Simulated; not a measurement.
**YAs: a single-point run**

The task is a single-point run on YAs. The structure is shown as the input types it.

Method: density functional or hybrid calculation with the settings of its input, plane waves (as first typed).

5 further runs of the same task are left out: 5 that didn't finish.

**1. The starting structure**

Symmetry: Fm-3m, No. 225, cubic system. The conventional cell has a = 5.826 Å, b = 5.826 Å, c = 5.826 Å, α = 90.00°, β = 90.00°, γ = 90.00°. Around Y (site symmetry m-3m) lie 6 As at 2.91 Å. As (site symmetry m-3m) is surrounded by 6 Y at 2.91 Å.

Structure file:

```xyz
2
Lattice="0.0000 2.9128 2.9128 2.9128 0.0000 2.9128 2.9128 2.9128 0.0000" Properties=species:S:1:pos:R:3 pbc="T T T"
Y     0.0000    0.0000    0.0000
As    2.9128    2.9128    2.9128
```

**2. The calculation**

The input, input.yaml:

```yaml
crystal:
  lattice:
    - [0.0, 2.9128000805, 2.9128000805]
    - [2.9128000805, 0.0, 2.9128000805]
    - [2.9128000805, 2.9128000805, 0.0]
  atoms:
    - { symbol: "Y", position: [0.0, 0.0, 0.0] }
    - { symbol: As, position: [0.5, 0.5, 0.5] }
kpoints:
  mp_grid: { grid: [4, 4, 4] }
hamiltonian:
  xc: hse06
scf:
  occupations: { method: fermi_dirac, width: 0.02 }
  n_extra_bands: 4
  max_iter: 95
output:
  forces: true
  stress: true
  eigenvalues: true
basis:
  ecutwfc: 40
```

Run with:

```
> dft run input.yaml --threads 4 --pin off --max-ram 3686MiB --backend cpu --events-out ev --progress --plain --runs-dir out
```

Q: Will this input give a usable result? If not, why, and what should change?

This run ends as converged, with warnings (cutoff below recommended, stress exchange threshold loose, stress scf threshold loose). It gives a pressure of -393 GPa, which is large.

Look at the input: basis.ecutwfc is 40. The basis cutoff is far too low: the plane waves can't represent the orbitals near the cores. The potentials' recommended cutoff is 420 eV.

Run again and compare: delete basis.ecutwfc (the default then holds).

Run times: of two timed runs behind this (inputs of 2 atoms), the shorter took 4.5 s of wall time and the longer 14 s, on 4 threads (processor not recorded). Among them: HSE06 single point, 14 s. The program was a development build.
